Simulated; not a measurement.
Suppose Mg3BeTe4 takes space group P-43m (No. 215), with Mg on 3d; Be on 1a; Te on 4e. The guess for Mg3BeTe4 was made by a generator: species swapped into a database cell of NbCu3Se4, with Be on the Nb sites, Mg on the Cu sites and Te on the Se sites.

These are results of DFT PBE, scalar-relativistic, plane waves, PAW, not measurements. Cutoff 420 eV, Γ-centred mesh, Gaussian smearing, no spin polarisation.

The zero of energy is the elements' standard structures at the same level; no fitted shifts are applied.

Task: Predict the relaxed structure.

Result:

Space group P-43m (No. 215). a = 6.621 Å, b = 6.621 Å, c = 6.621 Å, α = 90.00°, β = 90.00°, γ = 90.00°
```json
{"atom": "Mg", "site": "3d", "symmetry": "-42.m", "x": "0.5000", "y": "0.0000", "z": "0.0000"}
{"atom": "Be", "site": "1a", "symmetry": "-43m", "x": "0.0000", "y": "0.0000", "z": "0.0000"}
{"atom": "Te", "site": "4e", "symmetry": ".3m", "x": "0.2256", "y": "0.2256", "z": "0.2256"}
```

Mg is surrounded by 4 Te at 2.79 Å and 2 Be at 3.31 Å; around Be lie 4 Te at 2.59 Å and 6 Mg at 3.31 Å; Te has 1 Be at 2.59 Å and 3 Mg at 2.79 Å. Another local minimum with the same sites may exist.

Task: Where does its energy lie, and is it a metal?

Result: The formation energy is −0.663 eV/atom and the gap on the 4×4×4 mesh of the 8-atom cell is 2.29 eV.

The last run used Gaussian smearing of 0.02 eV. These runs have no spin–orbit coupling, which can matter for Te. Kohn–Sham gaps at this level usually fall short of measured ones. The missing spin–orbit coupling can work the other way here. The reference form of Te is held partly by dispersion forces, which this level lacks. A structure relaxed within its symmetry needn't be a true minimum. Another cell of the same search, in Pmn2_1, lies 64 meV/atom lower, so this cell isn't the stable form at this level.

Timing: 3 of the runs behind this (PBE cell relaxation; inputs of 8 to 16 atoms) took 14 s to 5.8 min of wall time each, on one thread of Intel Xeon 6975P-C (Granite Rapids). Launch command: `dft run input.yaml --threads 1 --pin off --max-ram 2560MiB --backend cpu --events-out ev --progress --plain --runs-dir out`. The hosts were shared, and the program was a development build.
